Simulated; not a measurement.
A crystal relaxed with r2SCAN has space group R-3m:H (No. 166) and a = 4.206 Å, c = 20.849 Å.

| atom | site | x | y | z |
| --- | --- | --- | --- | --- |
| O | 3a | 0.0000 | 0.0000 | 0.0000 |
| S | 3b | 0.6667 | 0.3333 | 0.8333 |
| Xx | 6c | 0.3333 | 0.6667 | 0.9278 |

With r2SCAN the valence top lies at Γ and the conduction bottom at F, 2.43 eV higher; the smallest vertical gap, at F, is 2.51 eV. The PBE gap is indirect, 2.09 eV (Γ to F), below the direct gap of 2.17 eV at F. Meshes: r2SCAN 8×8×8, PBE 8×8×8.

**Question.** Which element is Xx?
A. Sr
B. Ba
C. Be
D. Mg

**Answer.** B. Xx is Ba: Ba2SO, ordered on the rocksalt lattice (R-3m) with 4 atoms a cell. Around O lie 6 Ba at 2.86 Å; around S lie 6 Ba at 3.13 Å; around Ba lie 3 O at 2.86 Å and 3 S at 3.13 Å.

Values at 0 K without nuclear motion; spin polarisation is off, and the phase may be a hypothetical one.

The runs are scalar-relativistic, without spin-orbit coupling.

Wall-clock times with 4 atoms in the input: PBE band structure, 17 s; r2SCAN single point, 30 s; PBE relaxation, 36 s; r2SCAN relaxation, 84 s. They ran on 2 threads of Intel Xeon at 2.5 GHz (Skylake/Cascade Lake). This isn't a like-for-like benchmark. The hosts were shared, and the program was a development build.
